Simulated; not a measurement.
input.yaml

```yaml
crystal:
  lattice:
    - [4.9126593405, 0.0, 0.0]
    - [-2.4563296702, 4.2544877891, 0.0]
    - [0.0, 0.0, 2.8745765889]
  atoms:
    - { symbol: Li, position: [0.0, 0.0, 0.0] }
    - { symbol: Li, position: [0.3333333333, 0.6666666667, 0.5] }
    - { symbol: Li, position: [0.6666666667, 0.3333333333, 0.5] }
hamiltonian:
  xc: blyp
  pseudopotentials:
    kind: paw
    paw:
      Li: "pseudopotentials/Li.paw"
basis:
  ecutwfc: 420
  fft_grid_basis: typed
kpoints:
  mp_grid: { grid: [10, 10, 14], shift: [0, 0, 0] }
magnetization:
  spin_polarized: false
scf:
  occupations: { method: fermi_dirac, width: 0.1 }
output:
  write_density: true
  write_potential: true
  elf: true
  volumetric_format: npy
```

Terminal output

```
Engine: dft, aarch64-unknown-linux-gnu
Pseudopotentials: kind: paw
Pseudopotential: Li, paw, valence charge 3, recommended cutoff 420 eV (normal) 
Functional definition: BLYP
  parameter beta = 0.0042
  parameter a = 0.04918
  parameter b = 0.132
  parameter c = 0.2533
  parameter d = 0.349
  exchange = b88_x(beta = beta)
  correlation = lyp_c(a = a, b = b, c = c, d = d)
Crystal: 3 atoms, lattice volume = 60.081 Å³
Basis set: ecut = 420 eV, 1155 PW (Γ), exchange–correlation on 72×72×40 points (8 copies of the dense FFT grid, shifted against one another)
Bands: 9, of which v1, the nominal top of the filled ones, is band 5 counted from 1 (4 counted from 0)
Symmetry: 24 space group operations
Space group: P6/mmm (ITA 191), of the structure as read, at distance tolerance 3.9e-5 Å
k-points: 112 of 1400
Non-local potential: Li, projectors of the file, l = 0: 3, l = 1: 2, l = 2: 1
PAW form: soft (Blöchl's): semilocal exchange-correlation on the pseudo side does not see the compensation charge
PAW one-centre angular grid: Li, 110 points (default); XC on 96 Gauss nodes
Initial density: superposition of atomic densities (neutral atoms: chi_scale 0, normalization atom), corrected by the library's trained network
Initial wavefunctions: pseudopotential atomic-orbital guess
Functional: x = b88, c = lyp
SCF iter   1: F=—  HF=-614.802573 eV  |F-HF|=—  |Δ(HF+E_count)|=         —  Δρ=9.14e-4  dr2=9.20e-4  ethr=1.77e-3  ⟨swp⟩=4.1  Hψ=6015  notcnv=0
SCF iter   2: F=—  HF=-614.802650 eV  |F-HF|=—  |Δ(HF+E_count)|=   7.72e-5  Δρ=6.38e-4  dr2=4.94e-4  ethr=1.02e-5  ⟨swp⟩=1.5  Hψ=2012  notcnv=0
SCF iter   3: F=—  HF=-614.802916 eV  |F-HF|=—  |Δ(HF+E_count)|=   2.65e-4  Δρ=7.01e-5  dr2=4.07e-6  ethr=5.49e-6  ⟨swp⟩=2.4  Hψ=1434  notcnv=0
SCF iter   4: F=—  HF=-614.802925 eV  |F-HF|=—  |Δ(HF+E_count)|=   9.91e-6  Δρ=2.69e-5  dr2=7.02e-7  ethr=4.52e-8  ⟨swp⟩=2.2  Hψ=1295  notcnv=0
iter 5 did not close the SCF: its close was put off for the readings that it lacked (scf_convergence_deferred on its scf_iter line)
SCF iter   5: F=-614.802927 eV  HF=-614.802927 eV  |F-HF|=1.93e-8  |Δ(HF+E_count)|=   1.28e-6  Δρ=3.14e-6  dr2=6.21e-9  ethr=7.80e-9  ⟨swp⟩=2.0  Hψ=1244  notcnv=0
SCF iter   6: F=-614.802927 eV  HF=-614.802927 eV  |F-HF|=3.63e-10  |Δ(HF+E_count)|=   2.48e-8  Δρ=3.37e-7  dr2=4.37e-11  ethr=6.90e-11  ⟨swp⟩=1.0  Hψ=2801  notcnv=0
the search or the solves at the SCF's close seem to have found levels that the self-consistency loop had missed (the run counts 1). By its estimate they hold under 1e-12 electrons; where the run keeps them, the occupations were computed again with them
SCF 1 converged in 6 iterations: F = -614.802927 eV  dr2 = 4.37e-11
SCF converged after 6 iterations
Free energy (F): -614.802927 eV
Harris-Foulkes:  -614.802927 eV  (|F-HF|=3.63e-10)
Internal energy: -614.755378 eV  (E = F + TS)
E sigma→0 (E₀):  -614.779152 eV
Entropy (-TS):   -0.047549 eV (-15.850 meV/atom)
Fermi energy:    1.482225 eV
--- Per-component energies (eV) ---
  E_band       = -274.092365
  E_kinetic    = 63.905233
  E_local      = -396.254359  (includes V_loc(G=0)·N_el)
  E_nonlocal   = -99.716750
  E_hartree    = 117.771691
  E_xc         = -29.086600
  E_vxc        = -37.724616  (∫ρ·V_xc dr)
  E_paw        = -64.944878  (= ΣΔE_a)
  E_vpaw       = -39.845310  (= ΣTr[D̂ρ^β])
  E_aug_tail   = 0.000061  (compensation charges beyond the density's cutoff)
  E_ewald      = -206.429776
  E_smearing   = -0.047549  (= −TS)
  E_closure    = 0.000000  (closes the sum)
  Σ components = -614.802927   (vs F -614.802927, Δ=0.00e0)
--- Band table (eV; the first three rows and the last of 112) ---
  k-point 0: bands = ["-45.7848", "-45.7642", "-45.6690", "-2.0764", "3.5731", "3.5731", "3.6331", "3.6331", "7.3675"]
  k-point 1: bands = ["-45.7842", "-45.7636", "-45.6685", "-2.0080", "3.6615", "3.6615", "3.7242", "3.7242", "7.2061"]
  k-point 2: bands = ["-45.7825", "-45.7621", "-45.6669", "-1.8028", "3.9259", "3.9259", "3.9972", "3.9972", "6.6695"]
  k-point 111: bands = ["-45.7642", "-45.7617", "-45.6581", "2.2814", "2.4770", "3.0464", "4.6953", "4.8656", "5.7063"]
```

Cost: the run behind this (3 atoms in its input) took 1.7 s of wall time on 2 threads of Arm Neoverse V2. The host was shared, so the time is rough. The program was a development build.
